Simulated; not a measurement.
Theory: DFT PBE, scalar-relativistic, plane waves, PAW. All cells share a 420 eV cutoff and Γ-centred k meshes spaced at most about 0.3 Å⁻¹ (about 0.25 or finer for metals, 2π included). No spin polarisation.

All energies are static (0 K, no zero-point motion).

Two forms of LiHg were relaxed alike.

A.

Space group Pm-3m (No. 221). a = 3.339 Å, b = 3.339 Å, c = 3.339 Å, α = 90.00°, β = 90.00°, γ = 90.00°
```csv
atom,site,symmetry,x,y,z
Li,1b,m-3m,0.5000,0.5000,0.5000
Hg,1a,m-3m,0.0000,0.0000,0.0000
```

B.

Space group Pmmn:1 (No. 59). a = 3.285 Å, b = 4.032 Å, c = 5.963 Å, α = 90.00°, β = 90.00°, γ = 90.00°
```tsv
atom	site	symmetry	x	y	z
Li	2a	mm2	0.0000	0.0000	0.3553
Hg	2a	mm2	0.0000	0.0000	0.8322
```

**Question.** Which would you expect to be lower, and how large is the difference?

**Answer.** A is lower, by 87 meV/atom. A has the caesium chloride type, space group Pm-3m (No. 221), 18.6 Å³/atom and no gap on its mesh; B has space group Pmmn (No. 59), 19.7 Å³/atom and no gap. Counting all near atoms (those within 1.25 times the shortest distance at each site; a plus sign parts nearer from farther groups), A has Li 8+6, Hg 8+6 and B has Li 12, Hg 12. The denser one is the lower, and pressure would at first widen the difference. Origin: A, reached from a cell as deposited in COD, among other starts; B, invented.

Spin–orbit coupling, which can matter for Hg, is left out. Cells relaxed within their symmetry can be saddle points.
